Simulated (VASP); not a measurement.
Write the native input for VASP 6.6.1 that does the following.

| Item | Value |
| --- | --- |
| Task | relaxation of cell and atoms |
| Functional | PBE |
| Potentials or basis | VASP PAW PBE potentials, release 64 (Co, H) |
| Cutoff | 600 eV |
| k mesh | 6 × 6 × 6 |
| Occupations | gaussian, width 0.1 eV |
| Spin | collinear spin, typed start |
| Starting moments | [1.72, 0.0, 0.0, 0.0, 0.0, 0.0, 0.0] μB |
| Dipole correction | no |
| Further INCAR settings | ALGO = Normal; EDIFF = 1e-06; IBRION = 2; EDIFFG = -0.04; NSW = 90; ISIF = 3 |

The structure of CoH6 lies in POSCAR:

```
CoH6
1.0
   -2.2436896795      2.2436896795      2.2436896795
    2.2436896795     -2.2436896795      2.2436896795
    2.2436896795      2.2436896795     -2.2436896795
Co H
1 6
Direct
    0.0000000000      0.0000000000      0.0000000000
    0.0000000000      0.4049261603      0.4049261603
    0.0000000000      0.5950738397      0.5950738397
    0.4049261603      0.0000000000      0.4049261603
    0.5950738397      0.0000000000      0.5950738397
    0.4049261603      0.4049261603      0.0000000000
    0.5950738397      0.5950738397      0.0000000000
```

The cell was built by a generator and needn't be a form met in nature.

The cell isn't the ideal one: species swapped into the RhF6 type (Im-3m, No. 229).

The input as run:

INCAR

```
SYSTEM = CoH6
PREC = Accurate
ENCUT = 600
EDIFF = 1E-6
ISMEAR = 0
SIGMA = 0.1
LREAL = .FALSE.
LASPH = .TRUE.
NELM = 150
ALGO = Normal
ISIF = 3
LWAVE = .FALSE.
LCHARG = .FALSE.
ISPIN = 2
MAGMOM = 1.72 0 0 0 0 0 0
LORBIT = 11
LMAXMIX = 4
GGA = PE
IBRION = 2
NSW = 90
EDIFFG = -0.04
```

KPOINTS

```
Automatic mesh
0
G
  6 6 6
  0 0 0
```

Potentials or basis: VASP PAW PBE potentials, release 64 (Co, H).

Command:

```console
$ cat potpaw_PBE.64/Co/POTCAR potpaw_PBE.64/H/POTCAR > POTCAR
$ mpirun -np 1 vasp_std > vasp.out
```

It gave:

```yaml
Relaxed_volume: 6.07 Å³/atom
Relaxed_cell: a = 3.808 Å, b = 3.808 Å, c = 3.808 Å, α = 109.47°, β = 109.47°, γ = 109.47°
Space_group_after_relaxing_to_0.05_Å: Im-3m (No. 229)
Energy_gained_by_relaxing: 1.9 meV/atom
Ionic_steps: 10
Pressure_after_relaxing: -0.1 GPa
Band_gap_on_the_k_mesh: none (metal or under the smearing width)
Net_moment: 1.14 μB per cell
Site_moments: Co +1.24; H -0.00 μB
Valence_electrons_inside_the_program's_atomic_spheres: Co 8.08; H 0.58
```

Run time: 120 s on 1 thread of AMD EPYC 9R14 (Zen 4) (shared host), peak memory 0.19 GiB.
